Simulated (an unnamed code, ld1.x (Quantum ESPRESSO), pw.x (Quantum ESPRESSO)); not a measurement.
**From atom to crystal: TM potential for cadmium (Cd)**

```
Element                 : Cd
Generator               : ld1.x (Quantum ESPRESSO) 7.5
Type                    : norm-conserving Troullier–Martins (Kleinman–Bylander form)
Functional              : LDA (PW92)
Relativity              : scalar-relativistic
Frozen core             : [Kr]
Valence charge          : 12
Reference configuration : 4d10 5s2 5p0
Partial waves           : 5s (bound): rc 2.45 bohr; 5p (bound, empty): rc 2.20 bohr; 4d (bound): rc 1.30 bohr
Local potential         : all-electron potential smoothed inside 2.00 bohr (lloc = -1)
Core correction         : none
```

Atomic tests: cutoffs needed: 90 Ry and 140 Ry (the cutoffs (Ry, on a coarse ladder) from which the occupation-weighted sum of valence levels, in a spherical-Bessel basis at the reference potential, stays within 10 and 1 mRy of its value at 400 Ry); ghost test: ghost state, extra bound levels that the all-electron valence spectrum of the same l lacks: s at -0.16 eV; a true bound ghost makes a file unfit for plane-wave use (spherical-Bessel basis up to 400 Ry, 20 bohr box); largest excitation error: +230 meV (all-electron minus pseudo) for 4d9 5s2 5p1, out of 7 test configurations.

Crystal test: sc Cd in pw.x 7.5, no spin, 12³ k-points, Fermi–Dirac smearing 0.01 Ry, cutoffs 170/680 Ry. The reference is all-electron LAPW (unnamed code) with the same functional, mesh and smearing; V0 and B0 come from Birch–Murnaghan fits to the pressures at five volumes. Errors are pseudo minus all-electron; Δ is the rms difference of the E(V) curves that follow from these fits, minima aligned, over ±6 % about the mean V0. Mesh and smearing are coarse, so the numbers serve the comparison and aren't converged zero-temperature values; the lattice is a test structure that the element need not adopt.

| V (Å³/atom) | P all-electron (GPa) | P pseudo (GPa) |
| --- | --- | --- |
| 22.110 | 3.04 | 2.41 |
| 22.692 | 1.40 | 0.82 |
| 23.274 | 0.01 | -0.52 |
| 23.856 | -1.17 | -1.65 |
| 24.438 | -2.17 | -2.61 |

All-electron: a0 = 2.855 Å (V0 = 23.28 Å³/atom), B0 = 51.1 GPa.

Pseudopotential: mean pressure error (GPa): -0.53; a0 (Å): 2.845; a0 error (%): -0.34; B0 error (%): +2.1; Δ (meV/atom): 2.7. Note: ghost state, extra bound levels that the all-electron valence spectrum of the same l lacks: s at -0.16 eV. A true bound ghost makes a file unfit for plane-wave use. The logarithmic derivative shows an extra or strongly shifted pseudo pole above the reference energy (s near -0.01 Ry, p near 1.73 Ry).

Problem. At the middle volume, how do free energy and pressure move when the wave cutoff is lowered (ecutrho kept at four times it)?

Solution.

```tsv
cutoff (Ry)	shift of F (meV/atom)	shift of P (GPa)
76	+231.7	-12.45
102	+16.5	+0.04
136	+7.2	-0.19
```

The run at the middle volume (84 k-points, 7 iterations) took about 52 s on one core of a shared host (Neoverse-V2, 48 threads, 185 GiB, load 36).
